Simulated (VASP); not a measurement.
# AlAs in VASP: one cell, several levels of theory, part 2 of 2

VASP 6.6.1, plane waves, PAW. Earlier steps stand in the parts before.

## Step 3: r2SCAN at this geometry

INCAR

```
ENCUT = 520.000000
SIGMA = 0.010000
EDIFF = 1.00e-07
ALGO = Normal
METAGGA = R2SCAN
PREC = Accurate
IBRION = -1
ISIF = 2
ISMEAR = 0
NBANDS = 11
NELM = 120
NSW = 0
LASPH = .TRUE.
LCHARG = .FALSE.
LWAVE = .FALSE.
LREAL = .FALSE.
```

KPOINTS

```
KPOINTS created by Atomic Simulation Environment
0
Gamma
8 8 8
0 0 0
```

KPOINTS_OPT

```
special points
6
Reciprocal
0.0000000000 0.0000000000 0.0000000000 1
-0.5000000000 -0.5000000000 0.0000000000 1
-0.3750000000 -0.3750000000 0.2500000000 1
-0.3750000000 0.0000000000 0.3750000000 1
0.0000000000 0.0000000000 0.5000000000 1
-0.5000000000 -0.2500000000 0.2500000000 1
```

POSCAR

```
Al As
 1.0000000000000000
     0.0000000000000000    2.8389246377999999    2.8389246377999999
     2.9794514073000000    0.0000000000000000    2.8389246377999999
     2.9794514073000000    2.8389246377999999    0.0000000000000000
 Al  As
   1   1
Cartesian
  0.0000000000000000  0.0000000000000000  0.0000000000000000
  1.4897257036500000  1.4194623189000000  1.4194623189000000
```

The run is started by

```console
mpirun -np 1 vasp_std
```

Standard output, without the iteration lines:

```text
POSCAR found type information on POSCAR AlAs
 POSCAR found :  2 types and       2 ions
 -----------------------------------------------------------------------------
|                                                                             |
|                                                                             |
|     You enforced a specific xc type in the INCAR file but a different       |
|     I HOPE YOU KNOW WHAT YOU ARE DOING!                                     |
|                                                                             |
 -----------------------------------------------------------------------------

 LDA part: xc-table for (None), standard interpolation
 POSCAR, INCAR and KPOINTS ok, starting setup
 FFT: planning ... GRIDC
 FFT: planning ... GRID_SOFT
 FFT: planning ... GRID
 WAVECAR not read
 entering main loop
 Start KPOINTS_OPT (optional k-point list driver)
k-point batch [1-6\6]
```

OSZICAR:

```text
N       E                     dE             d eps       ncg     rms          rms(c)
DAV:   1     0.372843332160E+00    0.37284E+00   -0.30240E+03  1298   0.557E+02
DAV:   2    -0.228838202461E+02   -0.23257E+02   -0.22217E+02  1672   0.892E+01
DAV:   3    -0.239128287783E+02   -0.10290E+01   -0.10275E+01  1665   0.189E+01
DAV:   4    -0.239206999613E+02   -0.78712E-02   -0.78704E-02  1497   0.199E+00
DAV:   5    -0.239208591914E+02   -0.15923E-03   -0.15923E-03  1658   0.272E-01    0.415E+00
DAV:   6    -0.226434927259E+02    0.12774E+01   -0.65099E-01  1444   0.350E+00    0.239E+00
DAV:   7    -0.226482699887E+02   -0.47773E-02   -0.17284E-01  1457   0.190E+00    0.101E+00
DAV:   8    -0.226547266832E+02   -0.64567E-02   -0.11724E-02  1615   0.670E-01    0.181E-01
DAV:   9    -0.226546643867E+02    0.62297E-04   -0.10949E-03  1530   0.147E-01    0.128E-01
DAV:  10    -0.226547142478E+02   -0.49861E-04   -0.13290E-04  1499   0.853E-02    0.383E-02
DAV:  11    -0.226547118179E+02    0.24299E-05   -0.97273E-06  1466   0.155E-02    0.182E-02
DAV:  12    -0.226547135575E+02   -0.17395E-05   -0.53901E-06  1522   0.934E-03    0.359E-03
DAV:  13    -0.226547136183E+02   -0.60851E-07   -0.98209E-07  1444   0.406E-03
   1 F= -.22654714E+02 E0= -.22654714E+02  d E =-.127971E-13
       N       E                     dE             ncg
DAV:   1     0.106967433372E+04   -0.14408E+04      132
DAV:   2     0.926007538444E+03   -0.14367E+03      172
DAV:   3     0.919367049335E+03   -0.66405E+01      173
DAV:   4     0.919311560018E+03   -0.55489E-01      170
DAV:   5     0.919310454179E+03   -0.11058E-02      170
DAV:   6     0.919310416766E+03   -0.37412E-04      178
DAV:   7     0.919310415538E+03   -0.12286E-05      164
DAV:   8     0.919310415487E+03   -0.50160E-07      156
```

From OUTCAR:

```text
k-points           NKPTS =     59   k-points in BZ     NKDIM =     59   number of bands    NBANDS=     11

   NELECT =       8.0000    total number of electrons

   dimension x,y,z NGX =    30 NGY =   32 NGZ =   32
   dimension x,y,z NGXF=    60 NGYF=   64 NGZF=   64

  energy-cutoff  :      520.00
  volume of cell :       48.03
      direct lattice vectors                 reciprocal lattice vectors
     0.000000000  2.838924638  2.838924638    -0.167816128  0.176123027  0.176123027
     2.979451407  0.000000000  2.838924638     0.167816128 -0.176123027  0.176123027
     2.979451407  2.838924638  0.000000000     0.167816128  0.176123027 -0.176123027

 k-points in reciprocal lattice and weights: KPOINTS created by Atomic Simulation Env
   0.00000000  0.00000000  0.00000000       0.002
   0.12500000  0.00000000  0.00000000       0.016
   0.25000000  0.00000000  0.00000000       0.016
   0.37500000  0.00000000  0.00000000       0.016
   0.50000000  0.00000000  0.00000000       0.008
   0.12500000  0.12500000  0.00000000       0.008
   0.25000000  0.12500000  0.00000000       0.031
   0.37500000  0.12500000 -0.00000000       0.031
[... 51 more k-points ...]

 E-fermi :   3.3295

 k-point     1 :       0.0000    0.0000    0.0000
  band No.  band energies     occupation
      1      -8.8052      2.00000
      2       3.0216      2.00000
      3       3.2834      2.00000
      4       3.2834      2.00000
      5       5.3932      0.00000
      6       7.7754      0.00000
      7       7.7754      0.00000
      8       7.8664      0.00000
      9      12.1280      0.00000
     10      12.6010      0.00000
     11      13.0459      0.00000

 k-point     2 :       0.1250    0.0000    0.0000
  band No.  band energies     occupation
      1      -8.6563      2.00000
      2       1.8069      2.00000
      3       2.9392      2.00000
      4       3.1495      2.00000
      5       6.1588      0.00000
      6       7.9981      0.00000
      7       8.0630      0.00000
      8       8.2724      0.00000
      9      11.6852      0.00000
     10      12.3828      0.00000
     11      13.3156      0.00000

 k-point     3 :       0.2500    0.0000    0.0000
  band No.  band energies     occupation
      1      -8.2455      2.00000
      2      -0.1173      2.00000
      3       2.5799      2.00000
      4       2.8811      2.00000
      5       6.0368      0.00000
      6       8.3585      0.00000
      7       8.5090      0.00000
      8       9.8952      0.00000
      9      11.8384      0.00000
     10      12.0672      0.00000
     11      13.2363      0.00000

 k-point     4 :       0.3750    0.0000    0.0000
  band No.  band energies     occupation
      1      -7.7222      2.00000
      2      -1.6349      2.00000
      3       2.2918      2.00000
      4       2.6648      2.00000
      5       5.6901      0.00000
      6       8.2331      0.00000
      7       8.5218      0.00000
      8      11.3371      0.00000
      9      13.0628      0.00000
     10      13.1430      0.00000
     11      13.6862      0.00000

 k-point     5 :       0.5000    0.0000    0.0000
  band No.  band energies     occupation
      1      -7.4484      2.00000
      2      -2.2500      2.00000
      3       2.1860      2.00000
      4       2.5860      2.00000
      5       5.5557      0.00000
      6       8.1268      0.00000
      7       8.4358      0.00000
      8      11.4729      0.00000
      9      14.6088      0.00000
     10      15.0774      0.00000
     11      15.4058      0.00000

 k-point     6 :       0.1250    0.1250    0.0000
  band No.  band energies     occupation
      1      -8.6006      2.00000
      2       1.9167      2.00000
      3       2.5693      2.00000
      4       2.7638      2.00000
      5       6.7726      0.00000
      6       7.1512      0.00000
      7       8.4289      0.00000
      8       8.7884      0.00000
      9      11.2884      0.00000
     10      12.6155      0.00000
     11      13.7198      0.00000

 k-point     7 :       0.2500    0.1250    0.0000
  band No.  band energies     occupation
      1      -8.2699      2.00000
      2       0.3886      2.00000
      3       2.2270      2.00000
      4       2.4520      2.00000
      5       6.7565      0.00000
      6       7.5479      0.00000
      7       9.0566      0.00000
      8       9.4101      0.00000
      9      11.2774      0.00000
     10      12.7996      0.00000
     11      14.4270      0.00000

 k-point     8 :       0.3750    0.1250   -0.0000
  band No.  band energies     occupation
      1      -7.7689      2.00000
      2      -1.1735      2.00000
      3       1.8990      2.00000
      4       2.1370      2.00000
      5       6.4314      0.00000
      6       8.1498      0.00000
      7       9.1515      0.00000
      8       9.7091      0.00000
      9      12.8085      0.00000
     10      13.8527      0.00000
     11      14.4087      0.00000

 k-point     9 :       0.5000    0.1250    0.0000
  band No.  band energies     occupation
      1      -7.3824      2.00000
      2      -2.0745      2.00000
      3       1.6112      2.00000
      4       2.0704      2.00000
      5       6.2665      0.00000
      6       8.1409      0.00000
      7       8.8627      0.00000
      8      11.2552      0.00000
      9      13.1363      0.00000
     10      14.9297      0.00000
     11      15.6314      0.00000

 k-point    10 :      -0.3750    0.1250    0.0000
  band No.  band energies     occupation
      1      -7.4874      2.00000
      2      -1.8580      2.00000
      3       1.4990      2.00000
      4       2.2678      2.00000
      5       6.3641      0.00000
      6       8.2603      0.00000
      7       8.6975      0.00000
      8      11.5128      0.00000
      9      12.8210      0.00000
     10      13.6527      0.00000
     11      15.0385      0.00000

 k-point    11 :      -0.2500    0.1250    0.0000
  band No.  band energies     occupation
      1      -7.9658      2.00000
      2      -0.6830      2.00000
      3       1.6765      2.00000
      4       2.6269      2.00000
      5       6.6767      0.00000
      6       8.4424      0.00000
      7       8.6239      0.00000
      8      10.0284      0.00000
      9      11.2686      0.00000
     10      13.4247      0.00000
     11      14.6555      0.00000

[... the tables of k-points 12 to 59 left out ...]

  Total       -1.6804534     -0.6949840     -0.6949840      0.0000000      0.0000000     -0.0000000
  in kB      -56.0612837    -23.1852264    -23.1852264      0.0000000      0.0000000     -0.0000000
  external PRESSURE =     -34.1439122 kB  Pullay stress =       0.0000000 kB

 POSITION                                       TOTAL-FORCE (eV/Angst)
 -----------------------------------------------------------------------------------
      0.00000      0.00000      0.00000        -0.000000     -0.000000     -0.000000
      1.48973      1.41946      1.41946         0.000000      0.000000      0.000000
 -----------------------------------------------------------------------------------
    total drift:                                0.000095      0.000411      0.000411

  FREE ENERGIE OF THE ION-ELECTRON SYSTEM (eV)
  ---------------------------------------------------
  free  energy   TOTEN  =       -22.6547136183 eV

  energy  without entropy=      -22.6547136183  energy(sigma->0) =      -22.65471362
```

Run time: 2.3 min. Hardware: 1 MPI rank of Intel Xeon Platinum 8488C, shared host; peak memory 0.19 GiB.

The levels at the points of KPOINTS_OPT are read from vasprun.xml.

Near the gap, in eV above the top of the last filled band v; c is the band after it:

| point | v−1 | v | c | c+1 |
| --- | --- | --- | --- | --- |
| Γ | 0.00 | 0.00 | 2.11 | 4.49 |
| X | -2.30 | -2.30 | 1.71 | 2.43 |
| U | -3.35 | -1.95 | 2.44 | 5.02 |
| K | -3.35 | -1.95 | 2.44 | 5.02 |
| L | -1.10 | -0.70 | 2.27 | 4.84 |
| W | -3.13 | -2.79 | 4.31 | 5.42 |

The r2SCAN gap is 1.71 eV and indirect (Γ to X), with 2.11 eV as the least direct one. Pressure: -3.41 GPa; the forces vanish within 0.01 eV/Å.

## Step 4: What came out

This closing draws on all 2 parts.

| level | gap (eV) | pressure (GPa) |
| --- | --- | --- |
| PBE | 1.37 | -1.30 |
| r2SCAN | 1.71 | -3.41 |

What this shows: The gap runs from 1.37 eV (PBE) to 1.71 eV (r2SCAN). The pressure is highest with PBE (-1.3 GPa) and lowest with r2SCAN (-3.4 GPa), which orders the cells that they would relax to.
